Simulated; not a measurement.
A trial cell of SnPb₃S₄, before relaxation:

```xyz
8
Lattice="-2.9976 2.9976 5.9952 2.9976 -2.9976 5.9952 2.9976 2.9976 -5.9952" Properties=species:S:1:pos:R:3 pbc="T T T"
Sn    0.0000    0.0000    5.9952
Pb    0.0000    2.9976    2.9976
Pb    2.9976    0.0000    2.9976
Pb    0.0000    0.0000    0.0000
S     2.9976    0.0000    0.0000
S     0.0000    0.0000    8.9927
S     0.0000    2.9976    0.0000
S     0.0000    0.0000    2.9976
```

Theory: DFT PBE, scalar-relativistic, plane waves, PAW. Cutoff 420 eV, Gaussian smearing, Γ-centred meshes. Cell and atoms relax on a converged mesh. In metals the finer mesh still leaves noise of several meV/atom or more. The steps can't lower the symmetry of their start. No spin polarisation.

A guess keeps its type if space group and coordination stay and the shape of the cell changes little (axis ratios within about 15 %, angles within 6°); the volume may change.

Q: Will the relaxed cell still be of the starting type?

A: It keeps its type. The symmetry stays I4/mmm (No. 139). The volume per atom shrinks by 1.1 %, from 26.9 to 26.6 Å³. The shortest distance goes from 3.00 Å (Pb–S and Sn–S) to 2.94 Å (Sn–S). The ratio c/a of the conventional cell changes by a factor of 1.00. Counting neighbours within 15 % of an atom's shortest distance, the start has Pb 6, S 6, Sn 6 and the end Pb 6, S 6, Sn 6.

Formation energies are uncorrected and refer to the elements' standard structures at the same level. The references include grey tin.

Q: At what energy does it end?

A: −0.51 eV/atom. It lies below the elements, which doesn't yet make it stable against other compounds or structures.

The last run used a 10×10×10 mesh for its 8-atom cell and Gaussian smearing of 0.10 eV. These runs have no spin–orbit coupling, which can matter for Pb. The reference form of S is held partly by dispersion forces, which this level lacks. Symmetry constrained the relaxation, so the result can be a saddle point.

Wall time of the runs with 8 atoms in the input, where recorded: PBE single point, 21 s; PBE cell relaxation (2 runs), 5.1 to 6.4 min each. They ran on one thread of Intel Xeon at 2.5 GHz (Skylake/Cascade Lake). Launch command: `dft run input.yaml --threads 1 --pin off --max-ram 2560MiB --backend cpu --events-out ev --progress --plain --runs-dir out`. Each time covers all that its run computed. The hosts were shared, so the times are rough. The program was a development build.
